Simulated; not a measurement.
## ⁸⁷Sr NMR of the central transition in Sr3B2S6

Cell: a COD entry, its atoms then relaxed with PBE in this cell.

```cif
data_Sr3B2S6
_symmetry_space_group_name_H-M 'C2/c'
_symmetry_Int_Tables_number 15
_cell_length_a 10.1870
_cell_length_b 6.6100
_cell_length_c 15.4110
_cell_angle_alpha 90.000
_cell_angle_beta 102.240
_cell_angle_gamma 90.000
loop_
_atom_site_label
_atom_site_type_symbol
_atom_site_symmetry_multiplicity
_atom_site_Wyckoff_symbol
_atom_site_fract_x
_atom_site_fract_y
_atom_site_fract_z
Sr1 Sr 8 f 0.3373 0.0142 0.4132
Sr5 Sr 4 e 0.5000 0.5194 0.2500
B B 8 f 0.6385 0.1033 0.3650
S11 S 8 f 0.5744 0.2989 0.4301
S15 S 8 f 0.6105 0.8403 0.3929
S19 S 8 f 0.7225 0.1938 0.2796
```

One atom of each set is listed; the run and its k-mesh use a cell of 22 atoms with edges of 6.07, 6.07, 15.41 Å.

All values are calculated (DFT, r2SCAN, plane waves and PAW, scalar-relativistic, 500 eV cutoff, Γ-centred 5×5×2 k-points, Fermi–Dirac smearing 0.02 eV), not measured.

⁸⁷Sr has I = 9/2 and Q = 305.0 mb (Pyykkö 2018); at 9.4 T its Larmor frequency is ν₀ = 17.4 MHz. Only the quadrupole interaction is simulated: positions count from each site's isotropic chemical shift, and shift anisotropy, dipolar and J coupling are left out, though they dominate static lines narrower than about 10 kHz.

Task: Give C_Q, η, the quadrupolar product P_Q = |C_Q|(1 + η²/3)^½, the second-order isotropic shift and the breadth of the pattern (static powder) for each Sr site.

Result: 

| site | first shell | C_Q (MHz) | η | P_Q (MHz) | δ_QIS (ppm) | breadth (kHz) |
| --- | --- | --- | --- | --- | --- | --- |
| Sr1 | 8 S at 3.01–3.16 Å | -16.3 | 0.75 | 17.8 | -1450 | 186 |
| Sr5 | 8 S at 3.08–3.17 Å | 4.36 | 0.22 | 4.39 | -88.4 | 9.40 |

δ_QIS = −(ν_Q²/30ν₀²)[I(I+1) − 3/4](1 + η²/3) × 10⁶ ppm with ν_Q = 3|C_Q|/[2I(2I−1)]; it falls as 1/B₀² in ppm, and the breadth as 1/B₀ in kHz.

Without spin–orbit coupling (the program notes it for Sr) the gradients can shift by some per cent, and by up to a factor of two, as the program warns.

Time and hardware: the run behind this (22 atoms in its input) took 1.9 min (wall time) on one thread of AMD EPYC 7R13 (Zen 3). Command: `dft run input.yaml --threads 1 --pin off --max-ram 3072MiB --backend cpu --events-out ev --progress --plain --runs-dir out`. The host was shared, so the time is rough. The program was a development build.
